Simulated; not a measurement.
# All-electron DFT: Si

Cell: Si placed on the sites of a small cell holding one bonded unit (one element), then sheared and rattled.

PBE on full-potential LAPW: scalar relativity, no spin–orbit coupling, Dirac core shells, point nuclei. Occupations are Fermi–Dirac at 0.15 eV on a coarse k-mesh, 2×2×2 (shift 0.5, 0.5, 0.5 mesh steps); the results hold for that mesh. In metals such a mesh can move stress, forces and moments by their own size. Spin-restricted. Loosely bonded atoms or small units may carry spin, which this run forbids. Atoms are numbered as listed.

Extended XYZ with forces in eV/Å (pressure in GPa):

```xyz
2
Lattice="-2.5549 2.4903 2.4122 2.6036 -2.6255 2.5961 2.4694 2.5400 -2.5474" Properties=species:S:1:pos:R:3:forces:R:3 pbc="T T T" pressure=-10.11
Si    2.5681    2.0584    1.9039    1.7092   -0.0473    1.0025
Si    0.3765    2.3883    1.3058   -1.7092    0.0473   -1.0025
```

Stress xx yy zz yz xz xy in GPa, positive in compression: -8.56 -11.93 -9.85 0.84 -1.39 1.17.

# Single point on Si

System: Si placed on the sites of the hcp lattice (one element), then sheared and rattled.

Same method, mesh 3×3×2 with shift 0.0, 0.0, 0.5. The run is spin-unpolarised.

```
CELL_PARAMETERS angstrom
2.65510 -0.14523 0.08315
-1.45332 2.52546 -0.00760
0.13578 0.06406 4.22835
ATOMIC_POSITIONS crystal
Si 0.52324 0.72997 0.75826
Si 0.84853 0.38161 0.27759
```

| atom | Fx (eV/Å) | Fy (eV/Å) | Fz (eV/Å) |
| --- | --- | --- | --- |
| Si1 | -0.007 | -0.042 | 0.157 |
| Si2 | 0.007 | 0.042 | -0.157 |

Stress (GPa; xx, yy, zz, yz, xz, xy; compression positive): 18.02, -6.43, 7.49, 4.53, 7.62, 22.31.

The pressure is 6.36 GPa and the largest force is 0.163 eV/Å.
